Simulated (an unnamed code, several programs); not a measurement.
An ordered 4-atom cell of ZnCdS2 on the zincblende lattice (R3m), relaxed with PBE in the unnamed code (plane waves, PAW): it is trigonal, R3m (No. 160); conventional cell a = 4.008 Å, c = 19.844 Å, 23.00 Å³ an atom. Around Zn lie 4 S at 2.35–2.42 Å; around Cd lie 4 S at 2.52–2.55 Å; around S lie 3 Zn at 2.42 Å and 1 Cd at 2.55 Å; around S lie 1 Zn at 2.35 Å and 3 Cd at 2.52 Å. The cell was then scaled with its shape and fractional coordinates held, which makes it stiffer than a relaxed compression. Spin-unpolarised throughout. Whether this structure exists isn't addressed.

```
V (Å³/atom)  E (meV/atom)
     21.623         17.60
     22.313          4.16
     23.003          0.00
     24.383         14.03
```

**Question.** Pass a cubic E = c₀ + c₁u + c₂u² + c₃u³, with u = V − 22.830 Å³, through these points.

**Answer.** c₀ = 0.25, c₁ = -2.903, c₂ = 8.666, c₃ = -0.6963 (meV and Å³).

**Question.** Where is the minimum, and what bulk modulus follows?

**Answer.** dE/du = 0 at u = +0.171, so V₀ = 23.00 Å³. B = V₀ d²E/dV² = 23.00 × (2c₂ + 6c₃u) = 23.00 × 16.617 = 382 meV/Å³, and 1 meV/Å³ is 0.16022 GPa: 61 GPa. A third-order Birch-Murnaghan fit to all five points gives 23.00 Å³ and 61 GPa.

**Question.** Predict the energy and the pressure at the withheld volume, 23.693 Å³.

**Answer.** With u = +0.863: E ≈ 3.75 meV and P = −dE/dV ≈ -1.68 GPa. The run gives 3.69 meV and, from its stress, -1.67 GPa.

Cost: 5 of the runs behind this (PBE single point; inputs of 4 atoms) took 2.7 to 3 s of wall time each (median 2.8 s), on 2 threads of Arm Neoverse V2. Launch command: `dft run input.yaml --threads 2 --pin off --max-ram 2764MiB --backend cpu --events-out ev --progress --plain --runs-dir out`. The hosts were shared, and the unnamed code was a development build.
